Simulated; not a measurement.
Crystal: TePd.

```
Pd Te
1.0
     3.63109    0.00000    0.00000
     0.00000    3.63109    0.00000
     0.00000    0.00000    3.63109
Pd Te
1 1
Direct
  0.00000 0.00000 0.00000
  0.50000 0.50000 0.50000
```

Measurements of this composition are mostly on another form, of space group No. 194.

```yaml
Program: an electronic-structure code
Task: single point
Functional: PBE
Potentials_or_basis: built-in PAW
Cutoff: "420 eV (not typed: the program's choice for these potentials)"
k_mesh: 7 × 7 × 7
Occupations: fermi-dirac, width 0.05 eV
Spin: no spin polarisation
```

On this cell: pressure -10.5 GPa; largest force zero by symmetry; band gap on the k mesh none (metal or under the smearing width).

The same run follows on a disturbed copy (atoms moved at random, drawn with an rms of 0.05 Å):

```
Pd Te
1.0
     3.63109    0.00000    0.00000
     0.00000    3.63109    0.00000
     0.00000    0.00000    3.63109
Pd Te
1 1
Direct
  0.00906 0.00193 0.99742
  0.48858 0.50160 0.50026
```

**Question.** What changes?

**Answer.** The energy (extrapolated to zero smearing) moves by -1.3 meV/atom; pressure -10.4 GPa; largest force 0.071 eV/Å; band gap on the k mesh none (metal or under the smearing width).

Forces on the atoms (eV/Å):
```
Pd   0.070  0.001 -0.009
Te  -0.070 -0.001  0.009
```

The energy falls, though the first cell shows no forces: that form is unstable against this distortion, unless noise or another electronic state is at work.

Of two timed runs behind this (PBE single point; inputs of 2 atoms), the shorter took 0.86 s of wall time and the longer 7.5 s, on one thread of Intel Xeon at 2.3 GHz. Launch command: `dft run input.yaml --threads 1 --pin off --max-ram 3584MiB --backend cpu --events-out ev --progress --plain --runs-dir out`. The hosts were shared with other jobs. The program was a development build.
